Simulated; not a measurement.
All numbers below come from an electronic-structure code, DFT PBE, scalar-relativistic, plane waves, PAW. Each cell gets a short relaxation within its symmetry: 420 eV, a coarse mesh through Γ, smearing of 0.2 eV, at most 16 steps to 0.08 eV/Å and 0.8 GPa. No spin polarisation. Energies are free energies per atom, good to about 0.1 eV/atom between metallic cells, end volumes are rough, and groups of ends are read at 0.1 Å.

Two trial cells of YTl4, not yet relaxed:

A.

```xyz
5
Lattice="5.2262 0.0000 0.0000 0.0000 5.2262 0.0000 0.0000 0.0000 5.2262" Properties=species:S:1:pos:R:3 pbc="T T T"
Y     0.0000    0.0000    0.0000
Tl    2.6131    2.6131    2.6131
Tl    0.0000    2.6131    2.6131
Tl    2.6131    0.0000    2.6131
Tl    2.6131    2.6131    0.0000
```

B.

```xyz
10
Lattice="0.0000 5.6017 5.6017 5.6017 0.0000 5.6017 5.6017 5.6017 0.0000" Properties=species:S:1:pos:R:3 pbc="T T T"
Y     2.8009    2.8009    2.8009
Y     8.4026    8.4026    8.4026
Tl    2.8749    5.6017    5.6017
Tl    8.3285    5.6017    5.6017
Tl    5.6017    2.8749    5.6017
Tl    5.6017    8.3285    5.6017
Tl    5.6017    5.6017    2.8749
Tl    5.6017    5.6017    8.3285
Tl    5.6017    5.6017    5.6017
Tl    0.0000    0.0000    0.0000
```

**Question.** Which is lower as given, and which after relaxing?

**Answer.** As given, B is lower by 0.24 eV/atom. Relaxed, both fall into the same structure; the 0.04 eV/atom left between them can come from the coarse meshes or the loose tolerances. A goes from Pm-3m at 28.5 Å³/atom to Pm-3m at 37.8 Å³/atom and gains 0.32 eV/atom. B goes from Fm-3m at 35.2 Å³/atom to Pm-3m at 38.7 Å³/atom and gains 0.05 eV/atom. The closest pair in A goes from Tl–Tl at 2.61 Å to Tl–Tl at 2.87 Å. The closest pair in B goes from Tl–Tl at 2.73 Å to Tl–Tl at 2.89 Å. At the end, in A: Y is surrounded by 12 Tl at 4.06 Å; Tl on a site of symmetry m-3m has 6 Tl at 2.87 Å; Tl on a site of symmetry 4/mmm is surrounded by 2 Tl at 2.87 Å, 4 Y at 4.06 Å and 8 Tl at 4.06 Å. The lowest end among all the guesses of this search lies 0.46 eV/atom under the better of the two.

These runs have no spin–orbit coupling, which can matter for Tl.

Time and hardware: of two of the runs behind this (PBE cell relaxation; inputs of 5 to 10 atoms), the shorter took 6.2 s of wall time and the longer 27 s, on one thread of Intel Xeon Platinum 8488C (Sapphire Rapids). Launch command: `dft run input.yaml --threads 1 --pin off --max-ram 2560MiB --backend cpu --events-out ev --progress --plain --runs-dir out`. The hosts were shared, and the program was a development build.
